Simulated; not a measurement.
All numbers below come from an electronic-structure code, DFT PBE, scalar-relativistic, plane waves, PAW. Settings: cutoff 420 eV, Γ-centred meshes spaced at most about 0.3 Å⁻¹, and about 0.25 Å⁻¹ or finer for metals (2π included), Gaussian smearing. No spin polarisation.

All energies are static (0 K, no zero-point motion).

Two relaxed structures of SnP₂:

A.

```cif
data_structure
_symmetry_space_group_name_H-M 'P6_3/mmc'
_symmetry_Int_Tables_number 194
_cell_length_a 3.2938
_cell_length_b 3.2938
_cell_length_c 13.4489
_cell_angle_alpha 90.000
_cell_angle_beta 90.000
_cell_angle_gamma 120.000
_cell_volume 126.36
loop_
_atom_site_label
_atom_site_type_symbol
_atom_site_symmetry_multiplicity
_atom_site_Wyckoff_symbol
_atom_site_fract_x
_atom_site_fract_y
_atom_site_fract_z
_atom_site_occupancy
Sn1 Sn 2 c 0.33333 0.66667 0.25000 1
P1 P 4 f 0.33333 0.66667 0.54768 1
```

B.

```cif
data_structure
_symmetry_space_group_name_H-M 'R-3m:H'
_symmetry_Int_Tables_number 166
_cell_length_a 4.1165
_cell_length_b 4.1165
_cell_length_c 14.5171
_cell_angle_alpha 90.000
_cell_angle_beta 90.000
_cell_angle_gamma 120.000
_cell_volume 213.04
loop_
_atom_site_label
_atom_site_type_symbol
_atom_site_symmetry_multiplicity
_atom_site_Wyckoff_symbol
_atom_site_fract_x
_atom_site_fract_y
_atom_site_fract_z
_atom_site_occupancy
Sn1 Sn 3 a 0.00000 0.00000 0.00000 1
P1 P 6 c 0.66667 0.33333 0.76028 1
```

Question: Which is lower in energy, and by how much?

Answer: B is lower, by 39 meV/atom. A has space group P6_3/mmc (No. 194), 21.1 Å³/atom and no gap on its mesh; B has space group R-3m (No. 166), 23.7 Å³/atom and no gap. Counting P atoms around Sn (those within 1.25 times the shortest such distance or 1.15 times the sum of covalent radii; a plus sign parts nearer from farther groups; the shortest distance is added where it is long for a bond), A has Sn 6+2 from 3.3 Å and B has Sn 6. A holds P–P nets (shortest 2.29 Å); B holds P–P pairs (shortest 2.12 Å). The lower one is the more open, so pressure narrows the difference. Even the lower one lies +0.10 eV/atom against the reference forms of the elements (uncorrected), so neither is stable at this level. In A, Sn is surrounded by 6 Sn at 3.29 Å, 6 P at 3.32 Å and 2 P at 4.00 Å; around P lie 3 P at 2.29 Å, 6 P at 3.29 Å and 3 Sn at 3.32 Å. In B, Sn has 6 P at 2.74 Å; P is surrounded by 1 P at 2.12 Å and 3 Sn at 2.74 Å. Both come from invented guesses. The lowest form computed isn't among them: it has the marcasite type, space group Pnnm (No. 58), 22.4 Å³/atom and lies 79 meV/atom below the best shown.

Cells relaxed within their symmetry can be saddle points. Some structure types and database cells were kept out of the candidates from the start, so a known form may be missing.
